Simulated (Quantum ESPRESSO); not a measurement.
Runs of Quantum ESPRESSO 7.5 on Ni2C. The cell holds a slab with vacuum, 6 atoms: a = 2.492 Å, b = 2.492 Å, c = 22.402 Å, α = 90.00°, β = 90.00°, γ = 120.00°. The cell was built by a generator and needn't be a form met in nature.

```csv
level,potentials or basis,cutoff (eV),form of the LDA correlation,gap on the mesh (eV),moment (μB),largest force (eV/Å)
PBE+D3(BJ),SSSP 1.3 efficiency PBE,748,-,none,2.95,0.28
LDA,PseudoDojo 0.4.1 SR LDA standard,1333,PW92,none,2.69,(b)
PBE,SSSP 1.3 efficiency PBE,748,-,none,2.95,0.26
vdW-DF-cx,SSSP 1.3 efficiency PBE,748,-,none,2.92,(a)
rev-vdW-DF2,SSSP 1.3 efficiency PBE,748,-,none,(c),0.37
```

Alike in all rows: task single point; spin collinear, ferromagnetic start; cell as given; k mesh 10 × 10 × 1; smearing cold 0.15 eV.

Estimate the missing entries.

(a) 0.50; (b) 0.78; (c) 2.86.

Caveats: the potentials were made for another functional, which shifts forces and pressure (some runs).

A k mesh can miss the band edges.

A gap of «none» marks a metal or a gap under the smearing width.

Not every run made on this cell is shown here.

Timing: 5 timed runs behind this (inputs of 6 atoms) took 14 to 18 min of wall time each (median 16 min), on one thread of various AMD EPYC and Intel Xeon processors. Of these: rev-vdW-DF2 single point, 14 min; vdW-DF-cx single point, 18 min. This isn't a like-for-like benchmark. The hosts were shared with other jobs, which can slow a run.
